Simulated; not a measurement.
Level of theory: DFT PBE, scalar-relativistic, plane waves, PAW. All cells share a 420 eV cutoff and Γ-centred k meshes spaced about 0.3 Å⁻¹ or finer (0.25 for metals, 2π included). Collinear spin where magnetic atoms keep a moment.

Temperature and zero-point effects are left out.

Two forms of ScTiF5 were relaxed alike.

1. (ferromagnetic moments up to 1.3 μB)

```
Sc Ti F
1.0
     3.93792   -3.99420    0.00000
     3.93792    3.99420    0.00000
    -3.73901    0.00000    6.57411
Sc Ti F
2 2 10
Direct
  0.00000 0.50000 0.50000
  0.50000 0.00000 0.00000
  0.50000 0.00000 0.50000
  0.00000 0.50000 0.00000
  0.84684 0.37511 0.67197
  0.15316 0.62489 0.32803
  0.20352 0.20496 0.46866
  0.79648 0.79504 0.53134
  0.37511 0.84684 0.17197
  0.62489 0.15316 0.82803
  0.79504 0.79648 0.03134
  0.20496 0.20352 0.96866
  0.30343 0.69657 0.75000
  0.69657 0.30343 0.25000
```

2. (ferromagnetic moments up to 1.0 μB)

```
Sc Ti F
1.0
    -1.91659    3.35902    4.04605
     1.91659   -3.35902    4.04605
     1.91659    3.35902   -4.04605
Sc Ti F
1 1 5
Direct
  0.50000 0.50000 0.00000
  0.00000 0.00000 0.00000
  0.74615 0.74615 0.00000
  0.00000 0.50000 0.50000
  0.25385 0.25385 0.00000
  0.31547 0.00000 0.31547
  0.68453 0.00000 0.68453
```

Question: Which would you expect to be lower, and how large is the difference?

Answer: Cell 1 is lower, by 39 meV/atom. Cell 1 has space group C2/c (No. 15), 14.8 Å³/atom and a gap of 0.21 eV on its mesh; cell 2 has space group Immm (No. 71), 14.9 Å³/atom and no gap. Counting F atoms around Sc and Ti (those within 1.25 times the shortest such distance or 1.15 times the sum of covalent radii, 1.27 where that leaves under three; a plus sign parts nearer from farther groups), cell 1 has Sc 6, Ti 4+2 and cell 2 has Sc 2+4, Ti 6. In cell 1, Sc is surrounded by 6 F at 1.99–2.08 Å; Ti has 2 F at 2.03 Å, 2 F at 2.16 Å and 2 F at 2.48 Å; F on a site of symmetry 1 is surrounded by 1 Sc at 2.08 Å, 1 Ti at 2.16 Å and 1 Ti at 2.48 Å; 2 more sites not described. In cell 2, Sc is surrounded by 2 F at 1.99 Å and 4 F at 2.28 Å; Ti is surrounded by 2 F at 1.92 Å and 4 F at 2.05–2.12 Å; around F on a site of symmetry mm2 lie 1 Sc at 1.99 Å and 1 Ti at 2.05 Å; 2 more sites not described. Both come from trial cells of a structure search.

Kohn–Sham gaps at this level usually fall short of measured ones. In such compounds of Ti a zero gap at this level may well be an artefact, since no Hubbard U is applied. Another magnetic order may lie lower. Small gaps are read on the mesh alone, and bands can cross between its points. Cells relaxed within their symmetry can be saddle points.

Run times: of two of the runs behind this (PBE cell relaxation; inputs of 7 to 14 atoms), the shorter took 5.2 min of wall time and the longer 18 min, on one thread of Intel Xeon 6975P-C (Granite Rapids). Launch command: `dft run input.yaml --threads 1 --pin off --max-ram 2560MiB --backend cpu --events-out ev --progress --plain --runs-dir out`. The hosts were shared, so the times are rough. The program was a development build.
